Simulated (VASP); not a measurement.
Wanted: the native input for a VASP 6.6.1 run.

| Quantity | Value |
| --- | --- |
| Task | work function |
| Functional | PBE |
| Potentials or basis | VASP PAW PBE potentials, release 64 (Fe, Al) |
| Cutoff | 520 eV |
| k mesh | 13 × 10 × 1 |
| Occupations | gaussian, width 0.6 eV |
| Spin | no spin polarisation |
| Dipole correction | yes |
| Further INCAR settings | ALGO = Normal; EDIFF = 1e-06 |

The structure of AlFe lies in POSCAR:

```
AlFe                                    
1.0
    2.8682400000      0.0000000000      0.0000000000
    0.0000000000      4.0563038900      0.0000000000
    0.0000000000      0.0000000000     20.0844055900
  Fe              Al            
     4     4
Direct
     0.0000000000000000    0.0000000000000000    0.3515893400843482
     0.0000000000000000    0.5000000000000000    0.4487236330748413
     0.0000000000000000    0.0000000000000000    0.5512813969251557
     0.0000000000000000    0.5000000000000000    0.6484106599156517
     0.5000000000000000    0.5000000000000000    0.3457324332072172
     0.5000000000000000    0.0000000000000000    0.4511689802727832
     0.5000000000000000    0.5000000000000000    0.5488360497272136
     0.5000000000000000    0.0000000000000000    0.6542675667927829
```

The cell was built by a generator and needn't be a form met in nature.

The input as run:

INCAR

```
SYSTEM = AlFe
PREC     = Accurate       ! precision mode
ENCUT    = 520            ! plane-wave cutoff, eV
EDIFF    = 1E-6           ! SCF threshold, eV
ISMEAR   = 0              ! smearing method
SIGMA    = 0.6            ! smearing width, eV
LREAL    = .FALSE.        ! projectors in reciprocal space
LASPH    = .TRUE.         ! aspherical terms in the spheres
NELM     = 100            ! most SCF steps
ALGO     = Normal         ! electronic algorithm
ISIF     = 2              ! what is computed and relaxed
LWAVE    = .FALSE.        ! write WAVECAR
LCHARG   = .TRUE.         ! write CHGCAR
LDIPOL   = .TRUE.       
IDIPOL   = 3            
DIPOL    = 0.5 0.5 0.500
GGA      = PE             ! functional
LVHAR    = .TRUE.       
LVACPOTAV= .TRUE.       
KPAR     = 2
```

KPOINTS

```
regular mesh
0
G
  13 10 1
  0 0 0
```

Potentials or basis: VASP PAW PBE potentials, release 64 (Fe, Al).

Launch:

```console
$ cat potpaw_PBE.64/Fe/POTCAR potpaw_PBE.64/Al/POTCAR > POTCAR
$ mpirun -np 2 vasp_std > vasp.out
```

It gave:

* Largest force: 0.176 eV/Å
* Band gap on the k mesh: none (metal or under the smearing width)
* Work function of the upper face: 4.78 eV
* Work function of the lower face: 4.79 eV

It took 2.8 min on 2 MPI ranks on AMD EPYC 9R45 (Zen 5) (shared host), peak memory 0.43 GiB a rank.
